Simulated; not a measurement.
An input:

```yaml
crystal:
  lattice:
    - [14.0, 0.0, 0.0]
    - [0.0, 14.4, 0.0]
    - [0.0, 0.0, 14.8]
  atoms:
    - { symbol: "Y", position: [0.5, 0.5, 0.5], spin: 1.0 }
  symmetry: { detect: false, time_reversal: true }
hamiltonian:
  xc: revpbe
  pseudopotentials:
    kind: paw
    paw:
      "Y": "pseudopotentials/Y.paw"
basis:
  ecutwfc: 420
  fft_grid_basis: typed
kpoints:
  mp_grid: { grid: [1, 1, 1], shift: [0, 0, 0] }
magnetization:
  spin_polarized: true
scf:
  occupations: { method: fermi_dirac, width: 0.01 }
```

and its output:

```
Engine: dft, x86_64-unknown-linux-gnu
Pseudopotentials: kind: paw
Pseudopotential: Y, paw, valence charge 11, recommended cutoff 420 eV (normal) 
Functional definition: revPBE
  parameter kappa = 1.245
  parameter beta = 0.06672455060314922
  exchange = pbe_x(kappa = kappa, mu = beta*pi^2/3)
  correlation = pbe_c(beta = beta)
Crystal: 1 atoms, lattice volume = 2983.680 Å³
Basis set: ecut = 420 eV, 58327 PW (Γ)
Bands: 10, of which v1, the nominal top of the filled ones, is band 6 counted from 1 (5 counted from 0)
Symmetry: 1 space group operations
k-points: 1
Non-local potential: Y, projectors of the file, l = 0: 3, l = 1: 2, l = 2: 2, l = 3: 1
PAW form: soft (Blöchl's): semilocal exchange-correlation on the pseudo side does not see the compensation charge
PAW frozen core: Y, regenerated for the run's functional, and the local potential with it (the file was generated under x = pbe(κ = 0.804, μ = 0.2195149727645171), c = pbe(β = 0.06672455060314922))
PAW one-centre angular grid: Y, 590 points (default); XC on 64 Gauss nodes
Initial density: superposition of atomic densities (neutral atoms: chi_scale 0, normalization atom)
Starting moments: Σ|m| = 1 μB on 1 of 1 site
Initial wavefunctions: pseudopotential atomic-orbital guess
Functional: x = revpbe(κ = 1.245, μ = 0.2195149727645171), c = pbe(β = 0.06672455060314922)
iter 1 solved again at ethr=6.05e-4 eV; its pass at ethr=3.10e-3 eV (dr2=6.65e-2 eV) is discarded
SCF iter   1: F=—  HF=-3849.371741 eV  |F-HF|=—  |Δ(HF+E_count)|=         —  Δρ=2.34e-3 (↑2.34e-3 ↓1.10e-4)  dr2=6.66e-2  dr2_m=3.75e-2  M=1.000 μB ∫|m|=1.004 μB  β_m=0.30  ethr=6.05e-4  ⟨swp⟩=1.0  Hψ=154  notcnv=0
Mixer restart at iter 1: flushing history
spin=Collinear: Resta preconditioning applied to the charge; magnetization (m = ρ↑ − ρ↓) channel mixes plain (no charge-response kernel on spin).
SCF iter   2: F=—  HF=-3849.419551 eV  |F-HF|=—  |Δ(HF+E_count)|=   4.78e-2  Δρ=1.70e-3 (↑1.70e-3 ↓8.78e-5)  dr2=3.54e-2  dr2_m=2.05e-2  M=1.000 μB ∫|m|=1.006 μB  β_m=0.65  ethr=6.05e-4  ⟨swp⟩=1.5  Hψ=23  notcnv=0
SCF iter   3: F=—  HF=-3849.558558 eV  |F-HF|=—  |Δ(HF+E_count)|=         —  Δρ=3.06e-3 (↑3.06e-3 ↓6.16e-5)  dr2=2.37e-1  dr2_m=6.42e-2  M=1.000 μB ∫|m|=1.031 μB  β_m=1.00  ethr=3.22e-4  ⟨swp⟩=2.0  Hψ=39  notcnv=0  κ⁻¹=1.0e0(r=1)
SCF iter   4: F=—  HF=-3849.577093 eV  |F-HF|=—  |Δ(HF+E_count)|=   1.85e-2  Δρ=7.81e-4 (↑3.39e-4 ↓7.81e-4)  dr2=5.38e-2  dr2_m=3.49e-3  M=1.000 μB ∫|m|=1.181 μB  β_m=0.65  ethr=4.55e-4  ⟨swp⟩=3.0  Hψ=46  notcnv=0
SCF iter   5: F=—  HF=-3849.591305 eV  |F-HF|=—  |Δ(HF+E_count)|=   1.42e-2  Δρ=3.82e-4 (↑2.57e-4 ↓3.82e-4)  dr2=2.15e-3  dr2_m=2.67e-3  M=1.000 μB ∫|m|=1.299 μB  β_m=0.75  ethr=4.55e-4  ⟨swp⟩=3.0  Hψ=39  notcnv=0
SCF iter   6: F=—  HF=-3849.615042 eV  |F-HF|=—  |Δ(HF+E_count)|=   2.37e-2  Δρ=3.10e-4 (↑2.11e-4 ↓3.10e-4)  dr2=1.56e-3  dr2_m=1.70e-3  M=1.000 μB ∫|m|=1.426 μB  β_m=0.71  ethr=1.95e-5  ⟨swp⟩=3.0  Hψ=52  notcnv=0
SCF iter   7: F=—  HF=-3849.645879 eV  |F-HF|=—  |Δ(HF+E_count)|=   3.08e-2  Δρ=7.45e-5 (↑6.29e-5 ↓7.45e-5)  dr2=3.41e-4  dr2_m=4.59e-5  M=1.000 μB ∫|m|=1.678 μB  β_m=0.87  ethr=1.42e-5  ⟨swp⟩=4.0  Hψ=59  notcnv=0
SCF iter   8: F=—  HF=-3849.647173 eV  |F-HF|=—  |Δ(HF+E_count)|=   1.29e-3  Δρ=3.24e-5 (↑3.07e-5 ↓3.24e-5)  dr2=3.00e-4  dr2_m=5.47e-6  M=1.000 μB ∫|m|=1.714 μB  β_m=0.72  ethr=3.10e-6  ⟨swp⟩=3.0  Hψ=47  notcnv=0
SCF iter   9: F=—  HF=-3849.647120 eV  |F-HF|=—  |Δ(HF+E_count)|=   5.29e-5  Δρ=2.05e-5 (↑1.23e-5 ↓2.05e-5)  dr2=8.40e-6  dr2_m=6.71e-6  M=1.000 μB ∫|m|=1.713 μB  β_m=0.69  ethr=2.73e-6  ⟨swp⟩=3.0  Hψ=37  notcnv=0
SCF iter  10: F=—  HF=-3849.647195 eV  |F-HF|=—  |Δ(HF+E_count)|=   7.55e-5  Δρ=5.22e-6 (↑5.22e-6 ↓3.47e-6)  dr2=3.66e-7  dr2_m=4.46e-7  M=1.000 μB ∫|m|=1.727 μB  β_m=0.83  ethr=7.64e-8  ⟨swp⟩=3.0  Hψ=43  notcnv=0
SCF iter  11: F=—  HF=-3849.647199 eV  |F-HF|=—  |Δ(HF+E_count)|=   3.74e-6  Δρ=2.24e-6 (↑1.93e-6 ↓2.24e-6)  dr2=1.93e-7  dr2_m=1.03e-7  M=1.000 μB ∫|m|=1.724 μB  β_m=0.65  ethr=3.33e-9  ⟨swp⟩=3.0  Hψ=33  notcnv=0
SCF iter  12: F=—  HF=-3849.647200 eV  |F-HF|=—  |Δ(HF+E_count)|=   9.47e-7  Δρ=8.01e-7 (↑7.20e-7 ↓8.01e-7)  dr2=6.89e-9  dr2_m=1.51e-8  M=1.000 μB ∫|m|=1.725 μB  β_m=0.82  ethr=1.75e-9  ⟨swp⟩=2.0  Hψ=29  notcnv=0
SCF iter  13: F=—  HF=-3849.647200 eV  |F-HF|=—  |Δ(HF+E_count)|=   1.59e-7  Δρ=8.52e-8 (↑8.52e-8 ↓4.06e-8)  dr2=3.40e-10  dr2_m=6.79e-11  M=1.000 μB ∫|m|=1.725 μB  β_m=0.91  ethr=6.26e-11  ⟨swp⟩=3.0  Hψ=34  notcnv=0
SCF iter  14: F=-3849.647200 eV  HF=-3849.647200 eV  |F-HF|=2.64e-11  |Δ(HF+E_count)|=   1.47e-9  Δρ=5.96e-8 (↑5.96e-8 ↓2.16e-8)  dr2=1.80e-10  dr2_m=2.78e-11  M=1.000 μB ∫|m|=1.725 μB  ethr=3.09e-12  ⟨swp⟩=1.0  Hψ=60  notcnv=0
SCF 1 converged in 14 iterations: F = -3849.647200 eV  dr2 = 1.80e-10
iteration 14: the least curvature of the free energy that was read at this close is 0.001 (0.103 in the run's own bands): near zero (its residual is 0.005), and the free energy falls along no way that was tried (none was if the reading's last walks met no value under 0.05)
the search or the solves at the SCF's close seem to have found levels that the self-consistency loop had missed (the run counts 1). By its estimate they hold under 1e-12 electrons; where the run keeps them, the occupations were computed again with them
SCF converged after 14 iterations
Magnetization: 1.0000 μB (6.0000 up, 5.0000 down)
Absolute magnetization: 1.7314 μB (∫|ρ↑−ρ↓|, with the PAW one-centre terms)
Spin contamination: 0.2865 ħ² per cell (⟨S²⟩ above its minimum at these occupations)
Per-site moments (μB) at R_I (Å): [(0.9998981503108114, 5.775)]
Free energy (F): -3849.647200 eV
Harris-Foulkes:  -3849.647200 eV  (|F-HF|=2.64e-11)
Internal energy: -3849.647200 eV  (E = F + TS)
E sigma→0 (E₀):  -3849.647200 eV
Fermi energy:    -2.467247 eV
--- Per-component energies (eV) ---
  E_band       = -269.133455
  E_kinetic    = 300.086800
  E_local      = -1685.119413  (includes V_loc(G=0)·N_el)
  E_nonlocal   = 50.934891
  E_hartree    = 655.535519
  E_xc         = -169.479355
  E_vxc        = -193.127086  (∫ρ·V_xc dr)
  E_paw        = -2829.992165  (= ΣΔE_a)
  E_vpaw       = -52.979815  (= ΣTr[D̂ρ^β])
  E_aug_tail   = 0.000003  (compensation charges beyond the density's cutoff)
  E_ewald      = -171.561761
  E_core_change = -0.051719  (= ΣΔE_core)
  E_smearing   = -0.000000  (= −TS)
  E_closure    = 0.000000  (closes the sum)
  Σ components = -3849.647200   (vs F -3849.647200, Δ=0.00e0)
--- Band table (eV) ---
  k-point 0 ↑: bands = ["-47.5472", "-27.5766", "-27.4919", "-27.4918", "-3.8903", "-2.8153", "-2.1123", "-2.1123", "-1.9901", "-1.9709"]
  k-point 0 ↓: bands = ["-47.2392", "-27.5716", "-26.9214", "-26.9214", "-3.6668", "-1.9800", "-1.9791", "-1.9791", "-1.5330", "-1.4195"]
```

Time and hardware: the run behind this needed 44 s of wall time on 2 threads (processor not recorded). The program was a development build.
